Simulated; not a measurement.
input.yaml

```yaml
crystal:
  lattice:
    - [0.0, 1.7865802205, 1.7865802205]
    - [1.7865802205, 0.0, 1.7865802205]
    - [1.7865802205, 1.7865802205, 0.0]
  atoms:
    - { symbol: Ni, position: [0.0, 0.0, 0.0] }
hamiltonian:
  xc: blyp
  pseudopotentials:
    kind: paw
    paw:
      Ni: "pseudopotentials/Ni.paw"
basis:
  ecutwfc: 420
  fft_grid_basis: typed
kpoints:
  mp_grid: { grid: [8, 8, 8], shift: [0, 0, 0] }
magnetization:
  spin_polarized: false
scf:
  occupations: { method: fermi_dirac, width: 0.1 }
```

and its output:

```
Engine: dft, x86_64-unknown-linux-gnu
Pseudopotentials: kind: paw
Pseudopotential: Ni, paw, valence charge 18, recommended cutoff 420 eV (normal) 
Functional definition: BLYP
  parameter beta = 0.0042
  parameter a = 0.04918
  parameter b = 0.132
  parameter c = 0.2533
  parameter d = 0.349
  exchange = b88_x(beta = beta)
  correlation = lyp_c(a = a, b = b, c = c, d = d)
Crystal: 1 atoms, lattice volume = 11.405 Å³
Basis set: ecut = 420 eV, 229 PW (Γ), exchange–correlation on 36×36×36 points (8 copies of the dense FFT grid, shifted against one another)
Bands: 13, of which v1, the nominal top of the filled ones, is band 9 counted from 1 (8 counted from 0)
Symmetry: 48 space group operations
Space group: Fm-3m (ITA 225), of the structure as read, at distance tolerance 2.3e-5 Å
k-points: 29 of 512
Non-local potential: Ni, projectors of the file, l = 0: 3, l = 1: 2, l = 2: 3, l = 3: 1
PAW form: soft (Blöchl's): semilocal exchange-correlation on the pseudo side does not see the compensation charge
PAW frozen core: Ni, regenerated for the run's functional, and the local potential with it (the file was generated under x = pbe(κ = 0.804, μ = 0.2195149727645171), c = pbe(β = 0.06672455060314922))
PAW one-centre angular grid: Ni, 590 points (default); XC on 64 Gauss nodes
Initial density: superposition of atomic densities (neutral atoms: chi_scale 0, normalization atom), corrected by the library's trained network
Initial wavefunctions: pseudopotential atomic-orbital guess
Functional: x = b88, c = lyp
SCF iter   1: F=—  HF=-5848.265840 eV  |F-HF|=—  |Δ(HF+E_count)|=         —  Δρ=3.14e-2  dr2=7.56e-2  ethr=1.77e-3  ⟨swp⟩=5.2  Hψ=1994  notcnv=0
SCF iter   2: F=—  HF=-5848.254896 eV  |F-HF|=—  |Δ(HF+E_count)|=   1.09e-2  Δρ=5.13e-3  dr2=2.54e-3  ethr=4.20e-4  ⟨swp⟩=2.0  Hψ=703  notcnv=0
SCF iter   3: F=—  HF=-5848.254725 eV  |F-HF|=—  |Δ(HF+E_count)|=   1.71e-4  Δρ=1.89e-3  dr2=3.24e-4  ethr=1.41e-5  ⟨swp⟩=1.0  Hψ=377  notcnv=0
SCF iter   4: F=—  HF=-5848.254722 eV  |F-HF|=—  |Δ(HF+E_count)|=   2.74e-6  Δρ=1.31e-4  dr2=7.69e-7  ethr=1.80e-6  ⟨swp⟩=1.0  Hψ=387  notcnv=0
SCF iter   5: F=—  HF=-5848.254715 eV  |F-HF|=—  |Δ(HF+E_count)|=   7.05e-6  Δρ=2.48e-5  dr2=1.92e-8  ethr=4.27e-9  ⟨swp⟩=2.2  Hψ=623  notcnv=0
SCF iter   6: F=-5848.254715 eV  HF=-5848.254715 eV  |F-HF|=3.14e-9  |Δ(HF+E_count)|=   7.47e-9  Δρ=5.87e-6  dr2=1.91e-9  ethr=1.07e-10  ⟨swp⟩=1.5  Hψ=1079  notcnv=0
SCF 1 converged in 6 iterations: F = -5848.254715 eV  dr2 = 1.91e-9
SCF converged after 6 iterations
Free energy (F): -5848.254715 eV
Harris-Foulkes:  -5848.254715 eV  (|F-HF|=3.14e-9)
Internal energy: -5848.151555 eV  (E = F + TS)
E sigma→0 (E₀):  -5848.203135 eV
Entropy (-TS):   -0.103160 eV (-103.160 meV/atom)
Fermi energy:    17.383802 eV
--- Per-component energies (eV) ---
  E_band       = -291.557836
  E_kinetic    = 282.795107
  E_local      = -3517.012726  (includes V_loc(G=0)·N_el)
  E_nonlocal   = 632.414437
  E_hartree    = 1471.648758
  E_xc         = -82.864677
  E_vxc        = -106.625987  (∫ρ·V_xc dr)
  E_paw        = -1641.903370  (= ΣΔE_a)
  E_vpaw       = -526.429955  (= ΣTr[D̂ρ^β])
  E_aug_tail   = 0.000409  (compensation charges beyond the density's cutoff)
  E_ewald      = -2993.233330
  E_core_change = 0.003837  (= ΣΔE_core)
  E_smearing   = -0.103160  (= −TS)
  E_closure    = -0.000000  (closes the sum)
  Σ components = -5848.254715   (vs F -5848.254715, Δ=0.00e0)
```

The run behind this took 0.5 s (wall time) on 4 threads (processor not recorded). The program was a development build.
